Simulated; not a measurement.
Base run

Input (lattice in Å, positions in fractions of it)
```yaml
crystal:
  lattice:
    - [0, 2.84, 2.84]
    - [2.84, 0, 2.84]
    - [2.84, 2.84, 0]
  atoms:
    - { symbol: Yb, position: [-0.0035211268, 0.0035211268, 0.0035211268] }
    - { symbol: S, position: [0.5, 0.5, 0.5] }
kpoints:
  mp_grid: { grid: [8, 8, 8] }
hamiltonian:
  xc: pbe
  pseudopotentials:
    kind: all_electron
    nuclear_model: point
    lapw: { basis_error: "0.25 meV" }
scf:
  occupations: { method: fermi_dirac, width: 0.1 }
  convergence: { dr2_threshold: "1e-9 eV" }
  max_iter: 300
output:
  forces: true
  stress: true
```

Theory: PBE, all-electron LAPW, point nucleus.

It gives a pressure of -2.87 GPa and an rms force of 0.075 eV/Å.

**Question.** What changes with a first-order correction from the scalar-relativistic equation to Dirac's equation for the inner shells S 2p, Yb 4p, Yb 4d and those below them?

**Answer.** The pressure increases by 0.03 GPa, the forces move by 0.0 meV/Å (rms).

The k-mesh is modest, so these values aren't fully converged in k.
